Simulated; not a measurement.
Level: HSE06, no spin polarisation; 420 eV; 3×3×3 Γ-centred mesh; fermi-dirac occupations (width 0.1 eV); the program, fixed geometry.

Computed maps in the lattice plane spanned by a (left to right, 4.15 Å, 13 points from zero) and b (bottom to top, 4.15 Å, 13 points from zero), 90° apart, at height 0.500 along c. The fields are smooth PAW ones with compensation charges, not the true ones near nuclei.

Valence density. Digits on a logarithmic scale: 0 up to 0.03 e/Å³, each further digit a factor of 1.6, 9 from 1.3 e/Å³ up:
```
6799987677776
7999998776667
8999999764367
8999998765467
7899997776677
6789876677776
6677776678987
7776677799998
8764567899999
8763467999999
7766677899999
6677776789997
6678876678876
```

Problem. The cell is LuSi2Rh2. Which atoms lie within 0.2 Å of this plane, and where (fractions of a and b)?

Solution. Rh at (0.75, 0.25), Rh at (0.25, 0.75). The whole cell:
```
Lu Rh Si
1.0
     0.00000    4.15111    0.00000
     4.15111    0.00000    0.00000
     2.07556    2.07556   -4.72841
Lu Rh Si
1 2 2
Direct
  0.00000 0.00000 0.00000
  0.75000 0.25000 0.50000
  0.25000 0.75000 0.50000
  0.27800 0.27800 0.44400
  0.72200 0.72200 0.55600
```

Origin: a known structure type with other elements, at an estimated volume, so it need not be a known compound. Caveats: hybrid functional on a coarse k mesh; atoms or cell far from equilibrium.

Cost: the run behind this (5 atoms in its input) took 41 s of wall time on 2 threads (processor not recorded). Command: `dft run input.yaml --threads 2 --pin off --max-ram 5120MiB --backend cpu --events-out ev --progress --plain --runs-dir out`. The program was a development build.
